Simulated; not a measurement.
All numbers below come from DFT PBE, scalar-relativistic, plane waves, PAW. All cells share a 420 eV cutoff and Γ-centred k meshes spaced at most about 0.3 Å⁻¹ (about 0.25 or finer for metals, 2π included). No spin polarisation in the final relaxations.

All energies are static (0 K, no zero-point motion). All come from trial cells, and lower structures may exist.

Question: Order these relaxed structures of LiNbO by energy, lowest first, with the energy over the lowest of them.
A.

```
CELL_PARAMETERS angstrom
3.42603 0.00000 0.00000
-1.71301 2.96703 0.00000
0.00000 0.00000 5.10124
ATOMIC_POSITIONS crystal
Li 0.66667 0.33333 0.00000
Nb 0.00000 0.00000 0.50000
O 0.33333 0.66667 0.50000
```

B.

```
CELL_PARAMETERS angstrom
2.91622 0.00000 0.00000
0.00000 2.91622 0.00000
0.00000 0.00000 4.09789
ATOMIC_POSITIONS crystal
Li 0.50000 0.50000 0.50000
Nb 0.00000 0.00000 0.00000
O 0.00000 0.00000 0.50000
```

C.

```
CELL_PARAMETERS angstrom
2.99570 0.00000 0.00000
-1.49785 2.59435 0.00000
0.00000 0.00000 4.22948
ATOMIC_POSITIONS crystal
Li 0.66667 0.33333 0.50000
Nb 0.00000 0.00000 0.00000
O 0.33333 0.66667 0.50000
```

D.

```
CELL_PARAMETERS angstrom
3.42077 0.00000 0.00000
-1.71038 2.96247 0.00000
0.00000 0.00000 10.45417
ATOMIC_POSITIONS crystal
Li 0.00000 0.00000 0.50000
Li 0.00000 0.00000 0.00000
Nb 0.33333 0.66667 0.75000
Nb 0.66667 0.33333 0.25000
O 0.66667 0.33333 0.75000
O 0.33333 0.66667 0.25000
```

Answer: B (0 meV/atom), A (585 meV/atom), D (597 meV/atom), C (817 meV/atom). Forms: B P4/mmm; A P-6m2; D P6_3/mmc; C P-6m2. Counting O atoms around Li and Nb (those within 1.25 times the shortest such distance or 1.15 times the sum of covalent radii; the shortest distance is added where it is long for a bond): B has Li 4, Nb 2; A has Li 6 from 3.2 Å, Nb 3; D has Li 6 from 3.3 Å, Nb 3; C has Li 3, Nb 6 from 2.7 Å.

The k mesh leaves some 4 meV/atom of noise in the energy of each metallic cell. A magnetic state wasn't ruled out in cells without spin, among them P4/mmm, P-6m2 at 17.3 Å³/atom, P6_3/mmc, P-6m2 at 11.0 Å³/atom. Cells relaxed within their symmetry can be saddle points. Some candidate types were left out of the draw beforehand, so a known form may be missing.

Timing: 4 of the runs behind this (PBE cell relaxation; inputs of 3 to 6 atoms) needed 72 s to 2.8 min of wall time each, on one thread of Intel Xeon Platinum 8259CL (Skylake/Cascade Lake). Launch command: `dft run input.yaml --threads 1 --pin off --max-ram 2560MiB --backend cpu --events-out ev --progress --plain --runs-dir out`. The hosts were shared, so the times are rough. The program was a development build.
